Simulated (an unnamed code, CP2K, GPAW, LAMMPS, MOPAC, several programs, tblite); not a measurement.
**CsI (h-MgO type) from semi-empirical methods to plane-wave DFT**

CsI in the h-MgO-type structure, relaxed with r2SCAN in the unnamed code, was computed with several methods. It is hexagonal, P6_3/mmc (No. 194); a = 6.635 Å, c = 7.731 Å in the conventional setting, 73.70 Å³ an atom. Around Cs lie 5 I at 3.83–3.87 Å; around I lie 5 Cs at 3.83–3.87 Å. The calculation is spin-unpolarised, and the structure need not be a phase that has been made.

```
Cs I
1.0
     6.63525    0.00000    0.00000
    -3.31763    5.74630    0.00000
     0.00000    0.00000    7.73144
Cs I
2 2
Direct
  0.33333 0.66667 0.25000
  0.66667 0.33333 0.75000
  0.66667 0.33333 0.25000
  0.33333 0.66667 0.75000
```

Gaps and times are for a single point on this cell; volume and bulk modulus come from each method's own relaxation or energy curve at fixed shape, which is too stiff where a cell has free coordinates or axes. Times are rough, from shared hosts (Arm Neoverse V2), and each method has its own mesh and cell size. A double dagger marks a value from a curve with shape and coordinates held. PM6 (MOPAC), PM7 (MOPAC), GFN2-xTB (tblite) treat a cluster of cells at its zone centre, which samples few k points: where these miss a band edge, the gap comes out too large for that reason alone. Gaps from k meshes are read at a limited set of points (mesh, symmetry points, PBE's band edges), so each method's own least gap may be somewhat smaller. Force fields have no electrons; where one was fitted to this phase, its volume and modulus reflect the fit. xTB and the PM methods were fitted mostly to molecules, and can miss a solid's gap by electronvolts. Minimal bases can be far off for gaps. GLLB-SC's gap includes the derivative discontinuity. d marks a direct gap, i an indirect one (no mark: not told apart), a dash a value that wasn't computed or didn't pass its checks.

| method | kind | gap (eV) | own volume (Å³/atom) | bulk modulus (GPa) | atoms computed | processor time |
| --- | --- | --- | --- | --- | --- | --- |
| ffield.eim (LAMMPS) | force field | – | – | – | 4 | – |
| PM7 (MOPAC) | semi-empirical | 10.50 | – | – | 16 | – |
| PM6 (MOPAC) | semi-empirical | 9.38 | – | – | 16 | – |
| GFN2-xTB (tblite) | tight binding | 6.07 | – | – | 16 | – |
| light PBE (260 eV and a coarse mesh) | light plane-wave | 3.73 d | – | – | 4 | 2.5 s |
| PBE/SZV (CP2K) | small basis | 2.79 d | 79.62‡ | 7‡ | 4 | – |
| PBE | semilocal | 3.74 d | 74.75 | 6‡ | 4 | 11 s |
| PBE/DZVP (CP2K) | small basis | 3.72 d | 75.04‡ | 7‡ | 4 | – |
| r2SCAN | semilocal | 4.31 d | 73.70 | 7‡ | 4 | 27 s |
| GLLB-SC (GPAW) | model potential | 7.88 | – | – | 4 | – |
| PBE/single zeta (GPAW) | small basis | 3.68 d | – | – | 4 | – |

Against r2SCAN (4.31 eV) and with closed or daggered gaps left aside, the nearest gap at the points sampled is that of PBE (-0.57 eV) and the farthest that of PM7 (MOPAC) (+6.19 eV). r2SCAN is only a yardstick of convenience: semilocal gaps usually lie below measured ones, which GLLB-SC and hybrids aim to mend.

Volumes against r2SCAN's: PBE +1.4 %.

Runs without a result: GFN1-xTB (tblite) (single point).

Relaxed on its own, the cell leaves this structure with ffield.eim (LAMMPS), so no volume is listed.

Spin-orbit coupling is left out, which matters wherever the heavy atoms make up the band edges.
